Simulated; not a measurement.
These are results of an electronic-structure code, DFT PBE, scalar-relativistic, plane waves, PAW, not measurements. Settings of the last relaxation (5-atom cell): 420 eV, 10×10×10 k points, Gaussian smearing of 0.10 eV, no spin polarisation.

Formation energies are uncorrected and count from the elements' standard states at the same level.

Question: Propose a candidate for a cubic metal that holds N and 2 more elements, with a formation energy near −0.95 eV/atom and about 14 Å³ per atom, in a cell of 5 atoms. Its symmetry should be Pm-3m (No. 221).

Answer: Ti₃AlN, space group Pm-3m (No. 221). Ti is surrounded by 2 N at 2.06 Å, 4 Al at 2.92 Å and 8 Ti at 2.92 Å; Al is surrounded by 12 Ti at 2.92 Å; N has 6 Ti at 2.06 Å.

```
Ti Al N
1.0
     4.12658    0.00000    0.00000
     0.00000    4.12658    0.00000
     0.00000    0.00000    4.12658
Ti Al N
3 1 1
Direct
  0.00000 0.50000 0.50000
  0.50000 0.00000 0.50000
  0.50000 0.50000 0.00000
  0.00000 0.00000 0.00000
  0.50000 0.50000 0.50000
```

| Item | Value |
| --- | --- |
| Volume per atom | 14.05 Å³ |
| Density | 4.36 g/cm³ |
| Energy over the elements | −0.95 eV/atom |
| Gap on the 10×10×10 mesh of the 5-atom cell | 0 eV (a metal) |

It was reached by relaxing an invented guess, and it needn't be the stable form of this composition. The answer needn't be unique; the calculation gave this one.

Symmetry constrained the relaxation, so the result can be a saddle point.

Wall times with 5 atoms in the input, where recorded: PBE single point, 3.2 s; PBE cell relaxation (2 runs), 8.7 to 12 s each. They ran on one thread of Intel Xeon 6975P-C (Granite Rapids). Launch command: `dft run input.yaml --threads 1 --pin off --max-ram 2560MiB --backend cpu --events-out ev --progress --plain --runs-dir out`. Each time covers all that its run computed. The hosts were shared with other jobs. The program was a development build.
